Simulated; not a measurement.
Computed with an electronic-structure code (plane waves, PAW, 600 eV cutoff): PBE, scalar-relativistic, no spin polarisation, 10×10×6 k-mesh, Gaussian smearing of 0.05 eV; PAW files: the program's generated set soft_2.

A compound XAlGeH has these computed properties.

```json
{
 "Space group": "P3m1 (No. 156)",
 "Conventional cell": "a = 4.422 Å, b = 4.422 Å, c = 5.460 Å, α = 90.00°, β = 90.00°, γ = 120.00°",
 "Volume": "23.11 Å³/atom",
 "Band gap": "0.77 eV",
 "Smallest direct gap": "1.04 eV",
 "Bader charges": "X 1.26; Al 1.52; Ge -1.97; H -0.81 e",
 "Formation energy from the elements (0 K, uncorrected)": "-0.44 eV/atom",
 "Bulk modulus (Birch–Murnaghan)": "42 GPa",
 "Pressure derivative B0′": "4.2"
}
```

Sites: X on 1a, Al on 1c, Ge on 1b, H on 1c.

Problem. Which element is X?
A. Ra
B. Fr
C. Th
D. Ac

Solution. A. X is Ra, so the compound is RaAlGeH.

The structure was built from a prototype; whether the compound forms in it isn't claimed.

Semilocal functionals underestimate band gaps, commonly by a third or more. These numbers lack spin–orbit coupling.

Wall-clock times with 4 atoms in the input, where recorded: PBE fixed-volume relaxation (7 runs), 1.8 to 2.7 min each; PBE single point, 3.4 min. They ran on 2 threads (processor not recorded). This isn't a like-for-like benchmark. The program was a development build.
